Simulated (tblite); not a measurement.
# How the settings of tblite move a run on SnSe

Simulated with tblite 0.8.0. This is a test of settings. The cell was built from a prototype and was relaxed with r2SCAN in plane waves (unnamed code). Not every such cell is a known phase. All runs are without spin polarisation.

It is hexagonal, P6_3mc (No. 186); a = 5.075 Å, c = 6.174 Å in the conventional setting, 34.42 Å³ an atom. Sn is surrounded by 5 Se at 2.80–3.38 Å; Se is surrounded by 5 Sn at 2.80–3.38 Å.

The base run uses GFN2-xTB on a cluster of 32 atoms.

```python
import json
from ase import Atoms
from ase.build import make_supercell
from ase.units import Bohr, GPa, Hartree
from tblite.interface import Calculator

atoms = Atoms(['Sn', 'Sn', 'Se', 'Se'],
              cell=[[5.07477815, 0.0, 0.0], [-2.53738907, 4.39488679, 0.0], [0.0, 0.0, 6.17367575]],
              scaled_positions=[[0.333333333, 0.666666667, -0.039135627], [0.666666667, 0.333333333, 0.460864373], [0.333333333, 0.666666667, 0.414135627], [0.666666667, 0.333333333, 0.914135627]],
              pbc=True)
cluster = make_supercell(atoms, [[2, 0, 0], [0, 2, 0], [0, 0, 2]])
calc = Calculator('GFN2-xTB', cluster.numbers, cluster.positions / Bohr, lattice=cluster.cell[:] / Bohr, periodic=cluster.pbc)
calc.set('temperature', 0.02 / Hartree)
calc.set('max-iter', 150)
res = calc.singlepoint()
levels = res.get('orbital-energies') * Hartree
nv = round(res.get('orbital-occupations').sum() / 2)
cells = len(cluster) // len(atoms)
out = {'energy_per_cell': res.get('energy') * Hartree / cells, 'homo': levels[nv - 1], 'lumo': levels[nv],
       'stress': (-res.get('virial') * Hartree / cluster.get_volume() / GPa).tolist(), 'charges': res.get('charges')[:len(atoms)].tolist(), 'electrons': 2 * nv / cells}
json.dump(out, open('results.json', 'w'))
for key, value in out.items():
    print(key, value)
```

Command: `python run.py`. It took 3.6 s on 1 thread of Arm Neoverse V1, on a shared host, peak memory 0.1 GiB.

It converged with a gap of 3.03 eV and a pressure of -9.39 GPa (positive in compression). xTB was fitted to molecules, so gaps, charges and pressures of solids can be far off.

Each further run moved one setting: method (Hamiltonian); accuracy (scale of the thresholds); cluster (size of the cluster in conventional cells). Changes are from the base run, which isn't itself converged in every setting; energies of another Hamiltonian, functional, basis or charge aren't compared, and those at a high electronic temperature are mostly its entropy term.

| setting | how it ended | gap change (eV) | energy change (meV/atom) | pressure change (GPa) | time (s) |
| --- | --- | --- | --- | --- | --- |
| method = IPEA1-xTB | converged | -0.24 | – | 2.96 | 2 |
| accuracy = 10.0 | converged | 0.00 | 0.0 | 0.00 | 3.1 |
| accuracy = 0.01 | converged | 0.00 | 0.0 | 0.00 | 4.7 |
| cluster = 1x1x1 (poor on purpose) | converged | 0.14 | -329.6 | 9.81 | 0.9 |
| cluster = 3x3x3 | not converged | – | – | – | 69 |

accuracy = 10.0 changes nothing that matters here. accuracy = 0.01 changes nothing that matters here. With cluster = 3x3x3 the cycle ended unconverged.

The end of the log, shortened, for cluster = 3x3x3:

```
    142     -291.9340524666   1.4842854E-03   2.2651664E-01
    143     -291.9376872697  -3.6348030E-03   2.2560926E-01
    144     -291.9483149692  -1.0627700E-02   2.2317866E-01
    145     -291.9619544134  -1.3639444E-02   2.2052521E-01
    146     -291.9706635119  -8.7090985E-03   2.1916550E-01
    147     -291.9764355097  -5.7719978E-03   2.1843968E-01
    148     -291.9854368701  -9.0013604E-03   2.1764751E-01
    149     -291.9837826511   1.6542190E-03   2.1775766E-01
    150     -291.9826448410   1.1378102E-03   2.1784246E-01
------------------------------------------------------------
 total:                            1 min, 8.189 sec
tblite.exceptions.TBLiteRuntimeError: SCF not converged in 150 cycles
```

No spin-orbit coupling is included; it can move band edges with weight on the heavy atoms by tenths of an eV.
